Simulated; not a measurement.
## Vacancy on the O site of ThTeO in the PbFCl-type structure

Level of theory: DFT, PBE, scalar-relativistic, no spin polarisation; plane waves to 420 eV with PAW datasets, Γ-centred 2×2×2 mesh, 0.05 eV Gaussian smearing; PAW files: the program's generated set soft_2.

The Crystallography Open Database holds a cell of this formula and space group, from which this one stands far in volume, proportions or bonds.

One O atom is removed from a 2×2×1 supercell (24 sites) at the volume of the relaxed crystal; the cell stays neutral and its atoms are relaxed. The perfect supercell:

```
CELL_PARAMETERS angstrom
8.07870 0.00000 0.00000
0.00000 8.07870 0.00000
0.00000 0.00000 8.85172
ATOMIC_POSITIONS crystal
Th 0.25000 0.00000 0.14907
Th 0.00000 0.25000 0.85093
O 0.50000 0.50000 0.00000
O 0.25000 0.25000 0.00000
Te 0.25000 0.00000 0.66713
Te 0.00000 0.25000 0.33287
Th 0.25000 0.50000 0.14907
Th 0.00000 0.75000 0.85093
O 0.50000 0.00000 0.00000
O 0.25000 0.75000 0.00000
Te 0.25000 0.50000 0.66713
Te 0.00000 0.75000 0.33287
Th 0.75000 0.00000 0.14907
Th 0.50000 0.25000 0.85093
O 0.00000 0.50000 0.00000
O 0.75000 0.25000 0.00000
Te 0.75000 0.00000 0.66713
Te 0.50000 0.25000 0.33287
Th 0.75000 0.50000 0.14907
Th 0.50000 0.75000 0.85093
O 0.00000 0.00000 0.00000
O 0.75000 0.75000 0.00000
Te 0.75000 0.50000 0.66713
Te 0.50000 0.75000 0.33287
```

Q: What does it cost to form the vacancy, with the atom put into elemental O in its standard state?

A: 6.01 eV. So small a cell and so coarse a mesh can leave errors of tenths of an eV, and no charge states or corrections are included, none for the binding of the gas molecule. The vacancy's nearest images are 8.1 Å away.

The relaxed cell with the vacancy (pressure 0.3 GPa against 0.4 GPa without it; gap 0.56 eV against 0.67 eV):

```xyz
23
Lattice="8.0787 0.0000 0.0000 0.0000 8.0787 0.0000 0.0000 0.0000 8.8517" Properties=species:S:1:pos:R:3 pbc="T T T"
Th    2.0628    0.0000    1.3398
Th    0.0000    2.0628    7.5119
O     4.0394    4.0394    8.8517
O     2.0104    2.0104    8.8517
Te    1.9873    0.0000    5.9738
Te    0.0000    1.9873    2.8779
Th    2.0192    4.0394    1.3174
Th    0.0000    6.0159    7.5119
O     4.0394    8.0787    8.8433
O     2.0104    6.0683    8.8517
Te    2.0231    4.0394    5.8934
Te    0.0000    6.0914    2.8779
Th    6.0159    0.0000    1.3398
Th    4.0394    2.0192    7.5343
O     8.0787    4.0394    8.8602
O     6.0683    2.0104    8.8517
Te    6.0914    0.0000    5.9738
Te    4.0394    2.0231    2.9583
Th    6.0595    4.0394    1.3174
Th    4.0394    6.0595    7.5343
O     6.0683    6.0683    8.8517
Te    6.0556    4.0394    5.8934
Te    4.0394    6.0556    2.9583
```

Q: Atom 4 (O) hops into the vacancy (2.86 Å between the ideal sites). What barrier does a climbing-image nudged elastic band with 3 inner images give?

A: 1.93 eV, with the band's forces under the loose tolerance of 0.08 eV/Å after 7 iterations. Energies along the band (eV): 0.00, 0.89, 1.93, 0.89, 0.00.

Q: With an assumed attempt frequency of 10¹³ s⁻¹, how often would the atom hop at 300 K and at 1000 K?

A: Rate = ν exp(−E/k_BT): at 300 K, exp(−1.93/0.0259) gives about 3 × 10⁻²⁰ s⁻¹, at 1000 K, exp(−1.93/0.0862) gives about 2 × 10³ s⁻¹. An error of 0.1 eV in the barrier changes the rate at 300 K by a factor of about 50.

The band ran for 5.2 min on 8 threads of Arm Neoverse V1 (shared host), peak memory 5 GiB.

Semilocal functionals underestimate band gaps, commonly by a third or more. Spin–orbit coupling, which matters for such heavy elements, is left out. The structure is layered, and this functional has no dispersion term, so the layers' spacing is poorly fixed, often too long, and so is what hangs on it. The k-mesh is coarse, so small energy differences aren't converged.
